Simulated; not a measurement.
Level of theory: DFT PBE, scalar-relativistic, plane waves, PAW. Settings: cutoff 420 eV, Γ-centred meshes spaced at most about 0.3 Å⁻¹, and about 0.25 Å⁻¹ or finer for metals (2π included), Gaussian smearing. No spin polarisation.

Each guess is relaxed in cell and atoms at zero pressure, on a coarse mesh first where it starts far from rest and then on a converged one. The steps can't lower the symmetry of the start, but it can rise. Energies are static (0 K, no zero-point motion).

Two unrelaxed guesses for SbSeBr3:

A.

```cif
data_structure
_symmetry_space_group_name_H-M 'P-6m2'
_symmetry_Int_Tables_number 187
_cell_length_a 4.7818
_cell_length_b 4.7818
_cell_length_c 9.3814
_cell_angle_alpha 90.000
_cell_angle_beta 90.000
_cell_angle_gamma 120.000
_cell_volume 185.77
loop_
_atom_site_label
_atom_site_type_symbol
_atom_site_symmetry_multiplicity
_atom_site_Wyckoff_symbol
_atom_site_fract_x
_atom_site_fract_y
_atom_site_fract_z
_atom_site_occupancy
Sb1 Sb 1 a 0.00000 0.00000 0.00000 1
Se1 Se 1 c 0.33333 0.66667 0.00000 1
Br1 Br 1 b 0.00000 0.00000 0.50000 1
Br2 Br 1 f 0.66667 0.33333 0.50000 1
Br3 Br 1 d 0.33333 0.66667 0.50000 1
```

B.

```cif
data_structure
_symmetry_space_group_name_H-M 'R3m:H'
_symmetry_Int_Tables_number 160
_cell_length_a 7.5672
_cell_length_b 7.5672
_cell_length_c 9.2705
_cell_angle_alpha 90.000
_cell_angle_beta 90.000
_cell_angle_gamma 120.000
_cell_volume 459.72
loop_
_atom_site_label
_atom_site_type_symbol
_atom_site_symmetry_multiplicity
_atom_site_Wyckoff_symbol
_atom_site_fract_x
_atom_site_fract_y
_atom_site_fract_z
_atom_site_occupancy
Sb1 Sb 3 a 0.00000 0.00000 0.00955 1
Se1 Se 3 a 0.00000 0.00000 0.51191 1
Br1 Br 9 b 0.16680 0.83320 0.34582 1
```

Question: Which guess leads to the lower structure, and by how much?

Answer: B ends lower, by 0.67 eV/atom. A: P-6m2 at 37.2 Å³/atom → P-6m2 at 32.0 Å³/atom; B: R3m at 30.6 Å³/atom → R3m at 62.4 Å³/atom. The shortest distance is 2.96 Å (Sb–Se and Br–Br) in the end of A and 2.48 Å (Sb–Se) in the end of B. End of A. Conventional cell: a = 5.128 Å, c = 7.024 Å. Sb is surrounded by 3 Se at 2.96 Å and 2 Br at 3.51 Å; around Se lie 3 Sb at 2.96 Å and 2 Br at 3.51 Å; Br on its first site has 6 Br at 2.96 Å and 2 Sb at 3.51 Å; 2 more sites not described. End of B. Conventional cell: a = 9.372 Å, c = 12.306 Å. Sb is surrounded by 1 Se at 2.48 Å and 3 Br at 2.56 Å; Se is surrounded by 1 Sb at 2.48 Å and 3 Br at 3.10 Å; Br has 1 Sb at 2.56 Å and 1 Se at 3.10 Å.

Ends held by symmetry can be saddle points. Spin–orbit coupling, which can matter for Sb, is left out.
